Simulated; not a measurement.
What strain does to SrZrN2 (ordering on rocksalt)

SrZrN2 as one 4-atom ordering (R-3m) on the rocksalt lattice, relaxed with r2SCAN. Space group R-3m (No. 166), trigonal; conventional cell a = 3.373 Å, c = 17.750 Å, 14.57 Å³ an atom. Around Sr lie 6 N at 2.63 Å; around Zr lie 6 N at 2.28 Å; around N lie 3 Zr at 2.28 Å and 3 Sr at 2.63 Å.

The axes x, y and z are those of this cell:
```yaml
crystal:
  lattice:
    - [1.68648, 0.97369, 5.91670]
    - [-1.68648, 0.97369, 5.91670]
    - [0.00000, -1.94738, 5.91670]
  atoms:
    - { symbol: Sr, position: [0.00000, 0.00000, 0.00000] }
    - { symbol: Zr, position: [0.50000, 0.50000, 0.50000] }
    - { symbol: N, position: [0.23346, 0.23346, 0.23346] }
    - { symbol: N, position: [0.76654, 0.76654, 0.76654] }
```

Unstrained: With r2SCAN the valence top lies at Γ and the conduction bottom at F, 0.630 eV higher; the smallest vertical gap, at F, is 1.127 eV. HSE06 gives an indirect gap of 1.172 eV, from Γ to F; the least direct gap is 1.732 eV at F. Meshes: r2SCAN 8×8×8, HSE06 6×6×6. Strains are changes of length per length, and xy shears are angles. After each strain the atoms were relaxed again with r2SCAN within the symmetry that the strain leaves, so tilts or polar shifts that break it weren't tested; points keep the names that they have in the unstrained zone. The calculation is spin-unpolarised, and the structure need not be a phase that has been made.

Changes of the least gap in eV (an overlap counts as a negative gap):

| strain | volume change (%) | space group | r2SCAN | HSE06 | energy rise, r2SCAN (meV/atom) |
| --- | --- | --- | --- | --- | --- |
| xy shear, engineering strain (angle) +5.56 % | -0.1 | P-1 | -0.248 | -0.240 | 16.9 |
| biaxial +1.2 % in x and y, z held | +2.4 | R-3m | +0.056 | – | 5.2 |

Xy shear, engineering strain (angle) +5.56 %. HSE06: the gap goes from 1.172 to 0.932 eV (-0.240 eV); with r2SCAN the top three valence levels at Γ, grouped 2+1 from the top over 211 meV, become 1+1+1 over 342 meV. Stress change with r2SCAN, compression positive: xx +0.34, yy +0.65, zz +0.20, xy -6.68, xz -0.54, yz +0.26 GPa.

Biaxial +1.2 % in x and y, z held. r2SCAN: the gap goes from 0.630 to 0.686 eV (+0.056 eV); with r2SCAN the top three valence levels at Γ, grouped 2+1 from the top over 211 meV, become 2+1 over 168 meV. Stress change with r2SCAN, compression positive: xx -4.68, yy -4.68, zz -1.60 GPa.

The splittings at Γ are without spin-orbit coupling, which regroups them where it is of like size or larger.

Wall-clock times with 4 atoms in the input: r2SCAN single point (3 runs), 4.9 to 28 s each; HSE06 single point (2 runs), 2.7 to 9.1 min each. They ran on 2 to 4 threads (processor not recorded). Launch command of the longest: `dft run input.yaml --threads 2 --pin off --max-ram 2211MiB --backend cpu --events-out ev --progress --plain --runs-dir out`. This isn't a like-for-like benchmark. The program was a development build.
